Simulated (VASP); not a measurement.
Wanted: the native input for a VASP 6.6.1 run.

| Quantity | Value |
| --- | --- |
| Task | work function |
| Functional | PBE |
| Potentials or basis | VASP PAW PBE potentials, release 64 (S, Ta_pv) |
| Cutoff | 520 eV |
| k mesh | 12 × 12 × 1 |
| Occupations | gaussian, width 0.08 eV |
| Spin | no spin polarisation |
| Dipole correction | yes |
| Further INCAR settings | ALGO = Normal; EDIFF = 1e-06 |

The structure of TaS2 lies in POSCAR:

```
TaS2                                    
1.0
    3.3164777076      0.0000000000      0.0000000000
   -1.6582388538      2.8721539453      0.0000000000
    0.0000000000      0.0000000000     19.1200000000
  S               Ta            
     2     1
Direct
     0.6666669999999968    0.3333330000000032    0.4181367576965141
     0.6666669999999968    0.3333330000000032    0.5818632423034857
     0.3333330000000032    0.6666669999999968    0.5000000000000000
```

The cell was built by a generator and needn't be a form met in nature.

These files were run (other wordings do the same):

INCAR

```
SYSTEM = TaS2
PREC = Accurate
ENCUT = 520
EDIFF = 1E-6
ISMEAR = 0
SIGMA = 0.08
LREAL = .False.
LASPH = .True.
NELM = 100
ALGO = Normal
ISIF = 2
LWAVE = .False.
LCHARG = .True.
LDIPOL = .True.
IDIPOL = 3
DIPOL = 0.5 0.5 0.500
GGA = PE
LVHAR = .True.
LVACPOTAV = .True.
KPAR = 4
```

KPOINTS

```
Automatic mesh
0
Gamma
  12 12 1
  0 0 0
```

Potentials or basis: VASP PAW PBE potentials, release 64 (S, Ta_pv).

The run is started by

```bash
$ cat potpaw_PBE.64/S/POTCAR potpaw_PBE.64/Ta_pv/POTCAR > POTCAR
$ mpirun -np 4 vasp_std > vasp.out
```

Results of the run:

The largest force is 0.105 eV/Å and the band gap on the k mesh is none (metal or under the smearing width). The work function of the upper face is 5.90 eV and the work function of the lower face is 5.90 eV.

Wall time 18 s on 4 MPI ranks on Intel(R) Xeon(R) 6975P-C (Granite Rapids) (shared host), peak memory 0.36 GiB a rank.
